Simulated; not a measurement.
The elements of this relaxed trial crystal are hidden behind letters.

```
lattice vectors (Å)
   4.1911    0.0000    0.0000
  -2.0955    3.6296    0.0000
   0.0000    0.0000   12.0159
fractional positions
X 0.3333 0.6667 0.1202
X 0.6667 0.3333 0.6202
Z 0.6667 0.3333 0.9743
Z 0.0000 0.0000 0.2713
Z 0.3333 0.6667 0.4743
Z 0.0000 0.0000 0.7713
```

Method: DFT PBE+D3(BJ), scalar-relativistic, plane waves, PAW. The final run on the 6-atom cell used 420 eV, a Γ-centred 12×12×4 mesh, 0.10 eV smearing and no spin polarisation.

```
Space group                                : P6_3mc (No. 186)
Conventional cell                          : a = 4.191 Å, c = 12.016 Å
Volume per atom                            : 30.46 Å³
Density                                    : 6.79 g/cm³
Formation energy                           : −0.14 eV/atom
Gap on the 12×12×4 mesh of the 6-atom cell : 0 eV (a metal)
```

Energies are uncorrected and count from the elements' standard states at the same level.

Question: X is a p-block element of period 5 and Z is a p-block element of period 5. Which elements are they?

Answer: X = Sn, Z = Te, so the formula is SnTe2. Density times volume gives a mean mass of 6.79 × 30.46/1.6605 = 124.6 u per atom, and this set has 124.6 u. Among the elements that the hints allow, noble gases aside, only these give it. Sn is surrounded by 6 Te at 2.99–3.02 Å; Te on its first site is surrounded by 3 Sn at 2.99 Å and 3 Te at 3.44 Å; around Te on its second site lie 3 Sn at 3.02 Å and 3 Te at 3.44 Å.

These runs have no spin–orbit coupling, which can matter for Te. Symmetry constrained the relaxation, so the result can be a saddle point.

Wall time of the runs with 6 atoms in the input, where recorded: PBE+D3(BJ) single point, 2.5 s; PBE+D3(BJ) cell relaxation, 27 s. They ran on 4 threads of Intel Xeon Platinum 8488C (Sapphire Rapids). Launch command: `dft run input.yaml --threads 4 --pin off --max-ram 8192MiB --backend cpu --events-out ev --progress --plain --runs-dir out`. Each time covers all that its run computed. The hosts were shared, and the program was a development build.
